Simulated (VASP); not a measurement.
# Settings for SiC: refit of a machine-learned force field

SiC, F-43m (no. 216), 64 atoms in the cell. PBE, machine-learned force field (refit); PAW potentials Si, C (PBE set). VASP 6.6.1.

Wanted: force error on test frames within 10 %.

Atoms in the training cell: 64; Temperature the field is meant for (K): 700.

The series start from ML_WTOTEN: 1; ML_W1: 0.1; ML_RCUT2: 5; ML_EPS_LOW: 1e-11; ML_MRB1: 12; angular filter: default. Each series keeps the choices made before it, and each single choice may use up half of a tolerance.

## ML_WTOTEN

| ML_WTOTEN | Force error on test frames (meV/Å) | Time for an MD step (ms) |
|---|---|---|
| 1 | 13.86 | 9.8 |
| 0.1 | 13.86 | 10 |
| 10 | 13.86 | 9.8 |
| 100 | 14.7 | 9.7 |

Chosen: 1, the value with the lowest error.

## ML_W1

| ML_W1 | Force error on test frames (meV/Å) | Time for an MD step (ms) |
|---|---|---|
| 0.1 | 13.86 | 9.8 |
| 0 | 17.26 | 6.0 |
| 0.3 | 13.81 | 11 |
| 0.6 | 14.63 | 9.2 |
| 1 | 45.55 | 3.2 |

Chosen: 0.3.

## ML_RCUT2

| ML_RCUT2 | Force error on test frames (meV/Å) | Time for an MD step (ms) |
|---|---|---|
| 5 | 13.81 | 11 |
| 3.5 | 20.41 | 7.2 |
| 4 | 16.14 | 8.0 |
| 6 | 13.65 | 14 |
| 7 | 14.73 | 17 |

Chosen: 6.

## ML_EPS_LOW

| ML_EPS_LOW | Force error on test frames (meV/Å) | Time for an MD step (ms) |
|---|---|---|
| 1e-5 | 106.6 | 12 |
| 1e-7 | 26.82 | 13 |
| 1e-9 | 13.75 | 14 |
| 1e-11 | 13.65 | 14 |
| 1e-13 (reference) | 13.65 | 12 |

Chosen: 1e-9, the loosest value from which every tighter one stays within half of the tolerance.

## ML_MRB1

| ML_MRB1 | Force error on test frames (meV/Å) | Time for an MD step (ms) |
|---|---|---|
| 4 | 13.83 | 11 |
| 6 | 13.8 | 12 |
| 8 | 13.72 | 13 |
| 12 | 13.75 | 14 |
| 16 (reference) | 13.68 | 14 |

Chosen: 4.

## Angular filter

| Angular filter | Force error on test frames (meV/Å) | Time for an MD step (ms) |
|---|---|---|
| default | 13.83 | 11 |
| ML_IAFILT2=1 | 14.83 | 11 |
| ML_LAFILT2=.FALSE. | 13.5 | 24 |

Chosen: default; no other choice that stays within half of the tolerance saves 30 % of the time.

## All choices together

| Input | Force error on test frames (meV/Å) | Time for an MD step (ms) |
|---|---|---|
| Bayesian refit, no fast mode (naive) | 17.62 | 406 |
| chosen settings | 13.83 | 11 |
| reference settings throughout | 13.57 | 14 |

The tolerance is met.

## The input

INCAR.step1:
```
SYSTEM = SiC
ML_LMLFF = .TRUE.       
ML_MODE  = refit        
LWAVE    = .FALSE.        ! write WAVECAR
LCHARG   = .FALSE.        ! write CHGCAR
ML_WTOTEN= 1.0          
ML_W1    = 0.3          
ML_RCUT2 = 6.0          
ML_EPS_LOW= 1E-9         
ML_MRB1  = 4             
```

INCAR.step2:
```
SYSTEM = SiC
ML_LMLFF = .TRUE.       
ML_MODE  = run          
LWAVE    = .FALSE.        ! write WAVECAR
LCHARG   = .FALSE.        ! write CHGCAR
IBRION   = 11             ! ionic algorithm
ISIF     = 2              ! what is computed and relaxed
NSW      = 14             ! ionic steps
ISYM     = 0            
ML_IERR  = 1            
ML_OUTPUT_MODE= 1             
```

INCAR.step3:
```
SYSTEM = SiC
ML_LMLFF = .TRUE.       
ML_MODE  = run          
LWAVE    = .FALSE.        ! write WAVECAR
LCHARG   = .FALSE.        ! write CHGCAR
IBRION   = 0              ! ionic algorithm
NSW      = 300            ! ionic steps
POTIM    = 1.5            ! step
TEBEG    = 700          
TEEND    = 700          
ISYM     = 0            
MDALGO   = 3            
LANGEVIN_GAMMA= 10 10        
ISIF     = 2              ! what is computed and relaxed
RANDOM_SEED= 481457 0 0   
ML_OUTBLOCK= 10           
NBLOCK   = 300          
ML_IERR  = 50            
```

KPOINTS:
```
k-points
0
Gamma
  1 1 1
```

POSCAR.step1:
```
SiC
1.0
    8.7160000000      0.0000000000      0.0000000000
    0.0000000000      8.7160000000      0.0000000000
    0.0000000000      0.0000000000      8.7160000000
Si C
32 32
Direct
    0.5000000000      0.0000000000      0.0000000000
    0.7500000000      0.2500000000      0.0000000000
    0.7500000000      0.0000000000      0.2500000000
    0.0000000000      0.0000000000      0.0000000000
    0.2500000000      0.2500000000      0.0000000000
    0.5000000000      0.5000000000      0.0000000000
    0.7500000000      0.7500000000      0.0000000000
    0.2500000000      0.0000000000      0.2500000000
    0.5000000000      0.2500000000      0.2500000000
    0.7500000000      0.5000000000      0.2500000000
    0.5000000000      0.0000000000      0.5000000000
    0.7500000000      0.2500000000      0.5000000000
    0.7500000000      0.0000000000      0.7500000000
    0.0000000000      0.5000000000      0.0000000000
    0.2500000000      0.7500000000      0.0000000000
    0.0000000000      0.2500000000      0.2500000000
    0.2500000000      0.5000000000      0.2500000000
    0.5000000000      0.7500000000      0.2500000000
    0.0000000000      0.0000000000      0.5000000000
    0.2500000000      0.2500000000      0.5000000000
    0.5000000000      0.5000000000      0.5000000000
    0.7500000000      0.7500000000      0.5000000000
    0.2500000000      0.0000000000      0.7500000000
    0.5000000000      0.2500000000      0.7500000000
    0.7500000000      0.5000000000      0.7500000000
    0.0000000000      0.7500000000      0.2500000000
    0.0000000000      0.5000000000      0.5000000000
    0.2500000000      0.7500000000      0.5000000000
    0.0000000000      0.2500000000      0.7500000000
    0.2500000000      0.5000000000      0.7500000000
    0.5000000000      0.7500000000      0.7500000000
    0.0000000000      0.7500000000      0.7500000000
    0.8750000000      0.3750000000      0.3750000000
    0.1250000000      0.6250000000      0.3750000000
    0.1250000000      0.3750000000      0.6250000000
    0.3750000000      0.3750000000      0.3750000000
    0.6250000000      0.6250000000      0.3750000000
    0.8750000000      0.8750000000      0.3750000000
    0.1250000000      0.1250000000      0.3750000000
    0.6250000000      0.3750000000      0.6250000000
    0.8750000000      0.6250000000      0.6250000000
    0.1250000000      0.8750000000      0.6250000000
    0.8750000000      0.3750000000      0.8750000000
    0.1250000000      0.6250000000      0.8750000000
    0.1250000000      0.3750000000      0.1250000000
    0.3750000000      0.8750000000      0.3750000000
    0.6250000000      0.1250000000      0.3750000000
    0.3750000000      0.6250000000      0.6250000000
    0.6250000000      0.8750000000      0.6250000000
    0.8750000000      0.1250000000      0.6250000000
    0.3750000000      0.3750000000      0.8750000000
    0.6250000000      0.6250000000      0.8750000000
    0.8750000000      0.8750000000      0.8750000000
    0.1250000000      0.1250000000      0.8750000000
    0.6250000000      0.3750000000      0.1250000000
    0.8750000000      0.6250000000      0.1250000000
    0.1250000000      0.8750000000      0.1250000000
    0.3750000000      0.1250000000      0.6250000000
    0.3750000000      0.8750000000      0.8750000000
    0.6250000000      0.1250000000      0.8750000000
    0.3750000000      0.6250000000      0.1250000000
    0.6250000000      0.8750000000      0.1250000000
    0.8750000000      0.1250000000      0.1250000000
    0.3750000000      0.1250000000      0.1250000000
```

POSCAR.step2:
```
SiC
1.0
    8.797336000000      0.000000000000      0.000000000000
    0.000000000000      8.797336000000      0.000000000000
    0.000000000000      0.000000000000      8.797336000000
Si C
32 32
Direct
    0.522691580000     -0.018401960000     -0.025955590000
    0.764404390000      0.223154210000     -0.028719240000
    0.771413340000     -0.026320190000      0.223742850000
    0.012145040000     -0.018084130000     -0.023398300000
    0.263239430000      0.229838820000     -0.034070030000
    0.519470560000      0.481482280000     -0.032328080000
    0.767286280000      0.723212930000     -0.018293850000
    0.263848520000     -0.034069960000      0.215658630000
    0.518027430000      0.228938140000      0.224094220000
    0.762989690000      0.474188960000      0.220572410000
    0.516557500000     -0.018702750000      0.486928210000
    0.769840220000      0.224514380000      0.474655390000
    0.778394790000     -0.031935070000      0.721874340000
    0.018463310000      0.478732780000     -0.011109340000
    0.276043560000      0.722708070000     -0.027734100000
    0.020350730000      0.232667850000      0.232387680000
    0.283768470000      0.477233240000      0.235835300000
    0.513811760000      0.745894660000      0.237720020000
    0.024950210000     -0.008874900000      0.483050320000
    0.265954380000      0.231035470000      0.481831720000
    0.527641970000      0.485701040000      0.492021480000
    0.783765430000      0.728171530000      0.474708870000
    0.265276870000     -0.007668170000      0.731497770000
    0.526734000000      0.223282170000      0.728733200000
    0.779890190000      0.481964660000      0.735003440000
    0.023220400000      0.716122430000      0.221697110000
    0.017375830000      0.478318110000      0.471441590000
    0.268660800000      0.723282080000      0.474475370000
    0.007894560000      0.232742570000      0.731412260000
    0.258161310000      0.492687510000      0.709620670000
    0.520334100000      0.738192520000      0.725167030000
    0.036446510000      0.723620770000      0.747463990000
    0.882302020000      0.351696360000      0.354583450000
    0.138134150000      0.598653450000      0.348847730000
    0.143375860000      0.352655990000      0.600896790000
    0.403807180000      0.360657590000      0.355802230000
    0.653866470000      0.620906680000      0.353833140000
    0.899273940000      0.854063490000      0.361358180000
    0.145126260000      0.097698820000      0.340670140000
    0.655476510000      0.353340750000      0.609089820000
    0.909558620000      0.589144330000      0.605850110000
    0.143745200000      0.844870400000      0.611887430000
    0.895729720000      0.352358500000      0.851722900000
    0.144600690000      0.603766400000      0.858068770000
    0.151634610000      0.359276470000      0.103935660000
    0.380193580000      0.854749480000      0.355278330000
    0.648064700000      0.101222640000      0.363615900000
    0.396436170000      0.613698610000      0.591409770000
    0.643666610000      0.846648640000      0.600944500000
    0.906641700000      0.110126680000      0.606721320000
    0.383450920000      0.350934110000      0.841152000000
    0.640110420000      0.613164810000      0.847667510000
    0.896178990000      0.835764260000      0.856360150000
    0.133073500000      0.100977190000      0.851589340000
    0.628153940000      0.350204950000      0.093536980000
    0.891056070000      0.596595580000      0.097631430000
    0.141746390000      0.832722130000      0.082429050000
    0.387622640000      0.108647480000      0.605510850000
    0.392640630000      0.866466650000      0.842747640000
    0.655649150000      0.094473560000      0.856559020000
    0.401213590000      0.617400940000      0.092056080000
    0.642902280000      0.857935150000      0.108517410000
    0.899127060000      0.114397130000      0.102747590000
    0.394222930000      0.104565030000      0.094678990000
```

POSCAR.step3:
```
SiC
1.0
   17.594671782623      0.000000000000      0.000000000000
    0.000000000000     17.594671782623      0.000000000000
    0.000000000000      0.000000000000     17.594671782623
Si C
256 256
Direct
    0.250000000000      0.000000000000      0.000000000000
    0.250000000000      0.000000000000      0.500000000000
    0.250000000000      0.500000000000      0.000000000000
    0.250000000000      0.500000000000      0.500000000000
    0.750000000000      0.000000000000      0.000000000000
    0.750000000000      0.000000000000      0.500000000000
    0.750000000000      0.500000000000      0.000000000000
    0.750000000000      0.500000000000      0.500000000000
    0.375000000000      0.125000000000      0.000000000000
    0.375000000000      0.125000000000      0.500000000000
    0.375000000000      0.625000000000      0.000000000000
    0.375000000000      0.625000000000      0.500000000000
    0.875000000000      0.125000000000      0.000000000000
    0.875000000000      0.125000000000      0.500000000000
    0.875000000000      0.625000000000      0.000000000000
    0.875000000000      0.625000000000      0.500000000000
    0.375000000000      0.000000000000      0.125000000000
    0.375000000000      0.000000000000      0.625000000000
    0.375000000000      0.500000000000      0.125000000000
    0.375000000000      0.500000000000      0.625000000000
    0.875000000000      0.000000000000      0.125000000000
    0.875000000000      0.000000000000      0.625000000000
    0.875000000000      0.500000000000      0.125000000000
    0.875000000000      0.500000000000      0.625000000000
    0.000000000000      0.000000000000      0.000000000000
    0.000000000000      0.000000000000      0.500000000000
    0.000000000000      0.500000000000      0.000000000000
    0.000000000000      0.500000000000      0.500000000000
    0.500000000000      0.000000000000      0.000000000000
    0.500000000000      0.000000000000      0.500000000000
    0.500000000000      0.500000000000      0.000000000000
    0.500000000000      0.500000000000      0.500000000000
    0.125000000000      0.125000000000      0.000000000000
    0.125000000000      0.125000000000      0.500000000000
    0.125000000000      0.625000000000      0.000000000000
    0.125000000000      0.625000000000      0.500000000000
    0.625000000000      0.125000000000      0.000000000000
    0.625000000000      0.125000000000      0.500000000000
    0.625000000000      0.625000000000      0.000000000000
    0.625000000000      0.625000000000      0.500000000000
    0.250000000000      0.250000000000      0.000000000000
    0.250000000000      0.250000000000      0.500000000000
    0.250000000000      0.750000000000      0.000000000000
    0.250000000000      0.750000000000      0.500000000000
    0.750000000000      0.250000000000      0.000000000000
    0.750000000000      0.250000000000      0.500000000000
    0.750000000000      0.750000000000      0.000000000000
    0.750000000000      0.750000000000      0.500000000000
    0.375000000000      0.375000000000      0.000000000000
    0.375000000000      0.375000000000      0.500000000000
    0.375000000000      0.875000000000      0.000000000000
    0.375000000000      0.875000000000      0.500000000000
    0.875000000000      0.375000000000      0.000000000000
    0.875000000000      0.375000000000      0.500000000000
    0.875000000000      0.875000000000      0.000000000000
    0.875000000000      0.875000000000      0.500000000000
    0.125000000000      0.000000000000      0.125000000000
    0.125000000000      0.000000000000      0.625000000000
    0.125000000000      0.500000000000      0.125000000000
    0.125000000000      0.500000000000      0.625000000000
    0.625000000000      0.000000000000      0.125000000000
[... 404 lines left out ...]
    0.187500000000      0.437500000000      0.937500000000
    0.187500000000      0.937500000000      0.437500000000
    0.187500000000      0.937500000000      0.937500000000
    0.687500000000      0.437500000000      0.437500000000
    0.687500000000      0.437500000000      0.937500000000
    0.687500000000      0.937500000000      0.437500000000
    0.687500000000      0.937500000000      0.937500000000
    0.312500000000      0.062500000000      0.437500000000
    0.312500000000      0.062500000000      0.937500000000
    0.312500000000      0.562500000000      0.437500000000
    0.312500000000      0.562500000000      0.937500000000
    0.812500000000      0.062500000000      0.437500000000
    0.812500000000      0.062500000000      0.937500000000
    0.812500000000      0.562500000000      0.437500000000
    0.812500000000      0.562500000000      0.937500000000
    0.187500000000      0.312500000000      0.062500000000
    0.187500000000      0.312500000000      0.562500000000
    0.187500000000      0.812500000000      0.062500000000
    0.187500000000      0.812500000000      0.562500000000
    0.687500000000      0.312500000000      0.062500000000
    0.687500000000      0.312500000000      0.562500000000
    0.687500000000      0.812500000000      0.062500000000
    0.687500000000      0.812500000000      0.562500000000
    0.312500000000      0.437500000000      0.062500000000
    0.312500000000      0.437500000000      0.562500000000
    0.312500000000      0.937500000000      0.062500000000
    0.312500000000      0.937500000000      0.562500000000
    0.812500000000      0.437500000000      0.062500000000
    0.812500000000      0.437500000000      0.562500000000
    0.812500000000      0.937500000000      0.062500000000
    0.812500000000      0.937500000000      0.562500000000
    0.437500000000      0.062500000000      0.062500000000
    0.437500000000      0.062500000000      0.562500000000
    0.437500000000      0.562500000000      0.062500000000
    0.437500000000      0.562500000000      0.562500000000
    0.937500000000      0.062500000000      0.062500000000
    0.937500000000      0.062500000000      0.562500000000
    0.937500000000      0.562500000000      0.062500000000
    0.937500000000      0.562500000000      0.562500000000
    0.187500000000      0.062500000000      0.062500000000
    0.187500000000      0.062500000000      0.562500000000
    0.187500000000      0.562500000000      0.062500000000
    0.187500000000      0.562500000000      0.562500000000
    0.687500000000      0.062500000000      0.062500000000
    0.687500000000      0.062500000000      0.562500000000
    0.687500000000      0.562500000000      0.062500000000
    0.687500000000      0.562500000000      0.562500000000
```

1 further input file isn't shown.

Commands (each step's output is kept before the next begins):
```
cat potpaw_PBE.64/Si/POTCAR potpaw_PBE.64/C/POTCAR > POTCAR
cp ../ML_AB.train ML_AB
cp INCAR.step1 INCAR
cp POSCAR.step1 POSCAR
mpirun -np 8 vasp_gam > vasp.out
cp ML_FFN ML_FF
# POSCAR.test: 13 further structures after the one in POSCAR, taken evenly from XDATCAR of a force-field run
cp INCAR.step2 INCAR
cp POSCAR.step2 POSCAR
mpirun -np 8 vasp_gam < POSCAR.test > vasp.out
cp INCAR.step3 INCAR
cp POSCAR.step3 POSCAR
mpirun -np 8 vasp_gam > vasp.out
```

Limits: The settings are judged on half of the 14 test frames, all at one temperature; the other half is kept to check the outcome.

The chosen input took VASP 6.6.1 12 s on 8 cores (AMD EPYC 9R45 (Zen 5)), a shared host.

## An input that fails: no training data in the folder

What the run shows: ERROR: ML_AB is missing, exiting.
